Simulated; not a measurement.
# What a trial cell of RbAg3 relaxes into

Level of theory: DFT r2SCAN, scalar-relativistic, plane waves, PAW. Cutoff 500 eV, Γ-centred k mesh, Gaussian smearing, no spin polarisation in the final step.

The start puts RbAg3 on the A15 structure type (Pm-3n, No. 223), with Rb in place of Si, Ag in place of Cr, at a guessed volume.

```yaml
crystal:
  lattice:
    - [5.91193, 0.00000, 0.00000]
    - [0.00000, 5.91193, 0.00000]
    - [0.00000, 0.00000, 5.91193]
  atoms:
    - { symbol: Rb, position: [0.00000, 0.00000, 0.00000] }
    - { symbol: Rb, position: [0.50000, 0.50000, 0.50000] }
    - { symbol: Ag, position: [0.00000, 0.50000, 0.25000] }
    - { symbol: Ag, position: [0.00000, 0.50000, 0.75000] }
    - { symbol: Ag, position: [0.25000, 0.00000, 0.50000] }
    - { symbol: Ag, position: [0.75000, 0.00000, 0.50000] }
    - { symbol: Ag, position: [0.50000, 0.75000, 0.00000] }
    - { symbol: Ag, position: [0.50000, 0.25000, 0.00000] }
```

Steps on the 6×6×6 mesh (8 atoms). 3 of 4 steps are shown, and the free energy counts from the last. Trial steps that were taken back and renewals of the plane-wave basis can be among the rows.

```tsv
step	ΔF (meV/atom)	V (Å³/atom)	P (GPa)
1	2.6	25.83	-0.98
2	-0.1	25.14	-0.17
4	0.0	25.00	0.00
```

A final relaxation ran on a 6×6×6 mesh. The relaxed crystal, Pm-3n (No. 223):

```cif
data_structure
_symmetry_space_group_name_H-M 'Pm-3n'
_symmetry_Int_Tables_number 223
_cell_length_a 5.8480
_cell_length_b 5.8480
_cell_length_c 5.8480
_cell_angle_alpha 90.000
_cell_angle_beta 90.000
_cell_angle_gamma 90.000
_cell_volume 200.00
loop_
_atom_site_label
_atom_site_type_symbol
_atom_site_symmetry_multiplicity
_atom_site_Wyckoff_symbol
_atom_site_fract_x
_atom_site_fract_y
_atom_site_fract_z
_atom_site_occupancy
Rb1 Rb 2 a 0.00000 0.00000 0.00000 1
Ag1 Ag 6 c 0.00000 0.50000 0.25000 1
```

| Property | Result |
| --- | --- |
| Volume per atom | 25.00 Å³ |
| Density | 6.79 g/cm³ |
| Energy over the elements | 0.42 eV/atom |
| Gap on the 6×6×6 mesh | 0 eV (a metal) |

The zero of energy is the elements' standard structures at the same level; no fitted shifts are applied.

The final run used a 6×6×6 mesh on its 8-atom cell and 0.10 eV smearing. The k mesh leaves about 4 meV/atom of noise in metals.

Symmetry constrained the relaxation, so the result can be a saddle point.

Cost: 2 runs of about 3.9 core-minutes in all, on Arm Neoverse V1 (shared hosts).